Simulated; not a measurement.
Space group P3 (No. 143). a = 3.937 Å, b = 3.937 Å, c = 14.217 Å, α = 90.00°, β = 90.00°, γ = 120.00°
```json
{"atom": "Be", "site": "1c", "symmetry": "3..", "x": "0.6667", "y": "0.3333", "z": "0.7121"}
{"atom": "Be", "site": "1a", "symmetry": "3..", "x": "0.0000", "y": "0.0000", "z": "0.7381"}
{"atom": "Be", "site": "3d", "symmetry": "1", "x": "0.9926", "y": "0.6557", "z": "0.8534"}
{"atom": "Be", "site": "1b", "symmetry": "3..", "x": "0.3333", "y": "0.6667", "z": "0.7355"}
{"atom": "Zn", "site": "1a", "symmetry": "3..", "x": "0.0000", "y": "0.0000", "z": "0.2473"}
{"atom": "Zn", "site": "1c", "symmetry": "3..", "x": "0.6667", "y": "0.3333", "z": "0.0018"}
{"atom": "Zn", "site": "1b", "symmetry": "3..", "x": "0.3333", "y": "0.6667", "z": "0.4846"}
{"atom": "Se", "site": "1b", "symmetry": "3..", "x": "0.3333", "y": "0.6667", "z": "0.3110"}
{"atom": "Se", "site": "1c", "symmetry": "3..", "x": "0.6667", "y": "0.3333", "z": "0.5500"}
{"atom": "Se", "site": "1a", "symmetry": "3..", "x": "0.0000", "y": "0.0000", "z": "0.0734"}
```

Equation of state of this Be2ZnSe structure (not necessarily the ground state), with shape and atoms relaxed at each volume where symmetry leaves them free. It has no gap at any of these volumes. These are results of an electronic-structure code, DFT PBE, scalar-relativistic, plane waves, PAW, not measurements.

Plane waves to 420 eV, a k mesh through Γ of 12×12×4 on the computed 12-atom cell and Gaussian smearing (0.10 eV); no spin polarisation.

| V (Å³/atom) | E − E(largest V) (meV/atom) | P (GPa) |
| --- | --- | --- |
| 13.998 | 31.88 | 11.28 |
| 14.475 | 3.62 | 7.78 |
| 14.953 | -14.96 | 4.78 |
| 15.430 | -25.26 | 2.20 |
| 15.907 | -28.46 | 0.00 |
| 16.384 | -25.59 | -1.89 |
| 16.861 | -17.52 | -3.50 |
| 17.498 | 0.00 | -5.27 |

Problem. Fit a third-order Birch–Murnaghan equation, E = E0 + (9V0B0/16)·[(x − 1)³B0' + (x − 1)²(6 − 4x)] with x = (V0/V)^(2/3), to E(V).

Solution. V0 = 15.91 Å³/atom, B0 = 68 GPa, B0' = 4.2.

The cell was found from a proposed guess, not taken from experiment.

Of two of the runs behind this (PBE cell relaxation; inputs of 12 atoms), the shorter took 52 s of wall time and the longer 7.2 min, on one thread of Intel Xeon 6975P-C (Granite Rapids). Launch command: `dft run input.yaml --threads 1 --pin off --max-ram 2560MiB --backend cpu --events-out ev --progress --plain --runs-dir out`. The hosts were shared with other jobs. The program was a development build.
